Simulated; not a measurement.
LaYN₂, ordered on the rocksalt lattice with 4 atoms a cell: a relaxation of cell and atoms in a plane-wave code (PBE). The start is a rough guess from atomic radii.

```yaml
crystal:
  lattice:
    - [3.822062059, 0.0, 0.0]
    - [0.0, 3.822062059, 0.0]
    - [0.0, 0.0, 5.405212]
  atoms:
    - { symbol: "Y", position: [0.0, 0.0, 0.0] }
    - { symbol: "N", position: [0.0, 0.0, 0.5] }
    - { symbol: La, position: [0.5, 0.5, 0.5] }
    - { symbol: "N", position: [0.5, 0.5, 0.0] }
kpoints:
  mp_grid: { grid: [6, 6, 4] }
hamiltonian:
  xc: pbe
scf:
  occupations: { method: fermi_dirac, width: 0.02 }
relax:
  f_tol: 0.005
  cell: {}
```

Some lines of the output have been replaced by numbered gaps.
```
Pseudopotential: Y, paw, valence charge 11, recommended cutoff 420 eV (normal)
Pseudopotential: N, paw, valence charge 5, recommended cutoff 420 eV (normal)
Pseudopotential: La, paw, valence charge 11, recommended cutoff 420 eV (normal)
Functional definition: PBE
  parameter kappa = 0.804
  parameter beta = 0.06672455060314922
  exchange = pbe_x(kappa = kappa, mu = beta*pi^2/3)
  correlation = pbe_c(beta = beta)
Crystal: 4 atoms, lattice volume = 78.960 Å³
Basis set: ecut = 420 eV, 1523 PW (Γ)
[1]
[2]
preconditioner: auto → Resta (q_TF=auto, 2.347 Å⁻¹)  ε∞=5.1  [σ=0.020 eV  ℏωp=19.6 eV]
relax step 1: F+E_penalty+E_count = -10871.74261032 eV  P = -15.492 GPa  Ω = 78.960 Å³
--- Relaxed structure (5 steps of the walk, 5 accepted, 2 SCFs on fresh bases) ---
[3]
```

**Question.** Fill in the blanks. They hold the relaxed structure, the band count, the symmetry found.

**Answer.**
```
[1]
Bands: 20, of which v1, the nominal top of the filled ones, is band 16 counted from 1 (15 counted from 0)
[2]
Symmetry: 16 space group operations
Space group: P4/mmm (ITA 123)
[3]
  F+E_penalty+E_count = -10872.38932374 eV
  cell:  # Å, volume = 67.2756 Å³
    - [3.624830, 0.000000, 0.000000]
    - [0.000000, 3.624830, 0.000000]
    - [0.000000, 0.000000, 5.120144]
  atoms:
    - { symbol: Y, position: [0.000000, 0.000000, 0.000000] }
    - { symbol: N, position: [0.000000, 0.000000, 0.500000] }
    - { symbol: La, position: [0.500000, 0.500000, 0.500000] }
    - { symbol: N, position: [0.500000, 0.500000, 0.000000] }
```
Only the leading digits can be foreseen; the rest is this run's record.

Command: `dft run input.yaml --threads 2 --pin off --max-ram 2211MiB --backend cpu --events-out ev --progress --plain --runs-dir out`. It took 11 s on 2 threads of Arm Neoverse V1, on a shared host; peak host memory 0.4 GiB.

The cell comes from a prototype generator: it can be a known phase or a hypothetical one. Spin polarisation is off.

The runs are scalar-relativistic, without spin-orbit coupling.
